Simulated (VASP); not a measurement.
# C: relaxation on RPA forces

C, P-1 (no. 2), 2 atoms in the cell. PBE, RPA forces; PAW potentials C_GW (PBE set).

## Input

INCAR.step1:
```
ALGO     = Normal         # electronic algorithm
EDIFF    = 1E-8           # SCF threshold, eV
ENCUT    = 500            # plane-wave cutoff, eV
GGA      = PE             # functional
ISMEAR   = 0              # smearing method
ISYM     = 0            
LASPH    = True           # aspherical terms in the spheres
LCHARG   = False          # write CHGCAR
LREAL    = False          # projectors in reciprocal space
LWAVE    = True           # write WAVECAR
PREC     = Accurate       # precision mode
SIGMA    = 0.05           # smearing width, eV
```

INCAR.step2, as INCAR.step1 but for:
```
- ALGO = Normal
- LWAVE = True
+ ALGO = RPAR
+ EDIFFG = -0.02
+ IBRION = 1
+ ISIF = 0
+ LFOCKSTD = True
+ LRPAFORCE = True
+ LWAVE = False
+ MAXMEM = 3500
+ NOMEGA = 8
+ NSW = 8
+ POTIM = 0.3
+ PRECFOCK = Normal
```

KPOINTS:
```
k-points
0
Gamma
  2 2 2
```

POSCAR:
```
C
1.0
    0.0000000000      1.7833700000      1.7833700000
    1.7833700000      0.0000000000      1.7833700000
    1.7833700000      1.7833700000      0.0000000000
C
2
Direct
    0.7477950000      0.7600130000      0.7330050000
    0.5064020000      0.5148400000      0.4830350000
```

Commands (each step's output is kept before the next begins):
```
cat potpaw_PBE.64/C_GW/POTCAR > POTCAR
cp INCAR.step1 INCAR
mpirun -np 4 vasp_std > vasp.out
cp INCAR.step2 INCAR
mpirun -np 4 vasp_std > vasp.out
```

## Result

Largest RPA force by step (eV/Å):

| Step | Force |
|---|---|
| 1 | 1.753 |
| 2 | 4.239 |
| 3 | 0.278 |
| 4 | 0.697 |
| 5 | 0.009 |

VASP 6.6.1 took 376 s on 4 cores (Intel Xeon Platinum 8259CL @ 2.50GHz (Skylake/Cascade Lake)), a shared host.
